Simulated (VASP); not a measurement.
Here is a VASP 6.6.1 calculation.

INCAR

```
SYSTEM = ZrIr3
PREC = Accurate
ENCUT = 520
EDIFF = 1E-6
ISMEAR = 0
SIGMA = 0.05
LREAL = .False.
LASPH = .True.
NELM = 80
ALGO = Normal
ISIF = 2
LWAVE = .False.
LCHARG = .False.
GGA = PS
NBANDS = 28
```

The input KPOINTS:

```
regular mesh
0
Gamma
  8 8 8
  0 0 0
```

POSCAR

```
ZrIr3
1.0
    3.9329262366      0.0000000000      0.0000000000
    0.0000000000      3.9329262366      0.0000000000
    0.0000000000      0.0000000000      3.9329262366
Zr Ir
1 3
Direct
    0.0000000000      0.0000000000      0.0000000000
    0.0000000000      0.5000000000      0.5000000000
    0.5050852721      0.5000000000      0.0000000000
    0.5000000000      0.0000000000      0.5000000000
```

Potentials or basis: VASP PAW PBE potentials, release 64 (Zr_sv, Ir).

The run is started by

```sh
$ cat potpaw_PBE.64/Zr_sv/POTCAR potpaw_PBE.64/Ir/POTCAR > POTCAR
$ mpirun -np 1 vasp_std > vasp.out
```

(1) Estimate the pressure.

(2) Estimate the largest force.

(3) Estimate the band gap on the k mesh.

Results:

(1) 0.5 GPa.

(2) 0.238 eV/Å.

(3) none (metal or under the smearing width).

Caveat: the PAW data sets were made with another functional, which shifts forces and pressure a little.

Timing: the PBEsol single point behind this (4 atoms in its input) took 77 s on one MPI rank of Intel Xeon 6975P-C (Granite Rapids). The host was shared with other jobs, which can slow a run.
